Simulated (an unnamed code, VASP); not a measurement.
Ni in VASP and in the unnamed code

```
CELL_PARAMETERS angstrom
2.67918 0.00000 0.00000
-1.33959 2.32024 0.00000
0.00000 0.00000 4.26960
ATOMIC_POSITIONS crystal
Ni 0.33333 0.66667 0.25000
Ni 0.66666 0.33333 0.75000
```

Alike in both runs: task single point; functional PBE; k mesh 14 × 14 × 8; no spin polarisation.

|  | VASP | unnamed code |
| --- | --- | --- |
| version | VASP 6.6.1 | unnamed code |
| potentials or method | VASP PAW PBE potentials, release 64 (Ni) | PAW plane waves |
| plane-wave cutoff (eV) | 520 | 420 |
| occupations | fermi-dirac, width 0.1 eV | fermi-dirac |
| valence electrons in the cell | 20 | 36 |

|  | VASP | unnamed code | unnamed code less VASP |
| --- | --- | --- | --- |
| pressure (GPa) | -23.6 | -24.0 | -0.43 |
| largest component of the traceless stress (GPa) | 1.84 | 1.90 | +0.061 |

The two sets of potentials don't hold the same shells in valence. The unnamed code warned: «structure_snapped_to_symmetry».

Caveats: so large a pressure means that the cell lies far from this level's equilibrium, or that cutoff or potentials fall short (VASP); the run has no spin polarisation. Spin polarisation is off, so any magnetic state and its effect on volume and gap are missing.
